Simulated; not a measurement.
Computed with an electronic-structure code, DFT PBE, scalar-relativistic, plane waves, PAW. All cells share a 420 eV cutoff and Γ-centred k meshes spaced at most about 0.3 Å⁻¹ (about 0.25 or finer for metals, 2π included). No spin polarisation.

All energies are static (0 K, no zero-point motion).

Two relaxed structures of ZnCd₂O₃:

A. Space group I4/mmm (No. 139), tetragonal, a = 3.308 Å, c = 13.747 Å. Zn has 2 O at 2.15 Å and 4 O at 2.34 Å; around Cd lie 6 O at 2.26–2.47 Å; O on a site of symmetry 4mm has 1 Zn at 2.15 Å and 5 Cd at 2.34–2.47 Å; O on a site of symmetry 4/mmm has 2 Cd at 2.26 Å and 4 Zn at 2.34 Å.

B. Space group P3m1 (No. 156), trigonal, a = 3.483 Å, c = 8.722 Å. Zn has 1 O at 1.96 Å and 3 O at 2.09 Å; Cd on its first site has 4 O at 2.20–2.22 Å; Cd on its second site is surrounded by 4 O at 2.19–2.20 Å; around O on its first site lie 4 Cd at 2.20 Å; around O on its second site lie 1 Zn at 1.96 Å and 3 Cd at 2.19 Å; 1 more site not described.

Task: Which is lower in energy, and by how much?

Result: B is lower, by 55 meV/atom. A has Zn and Cd ordered on rock salt sites, space group I4/mmm (No. 139), 12.5 Å³/atom and no gap on its mesh; B has Zn and Cd ordered on zinc blende sites, space group P3m1 (No. 156), 15.3 Å³/atom and no gap. Counting O atoms around Cd and Zn (those within 1.25 times the shortest such distance or 1.15 times the sum of covalent radii, 1.27 where that leaves under three), A has Zn 6, Cd 6 and B has Zn 4, Cd 4. The lower one is the more open, so pressure narrows the difference. Both come from invented guesses. The lowest form computed isn't among them: it has Zn and Cd ordered on zinc blende sites, space group I-4m2 (No. 119), 15.2 Å³/atom and lies 22 meV/atom below the best shown.

The zero gap of I4/mmm, P3m1 may come from the functional, which often closes small gaps. Cells relaxed within their symmetry can be saddle points. Some structure types and database cells were kept out of the candidates from the start, so a known form may be missing.
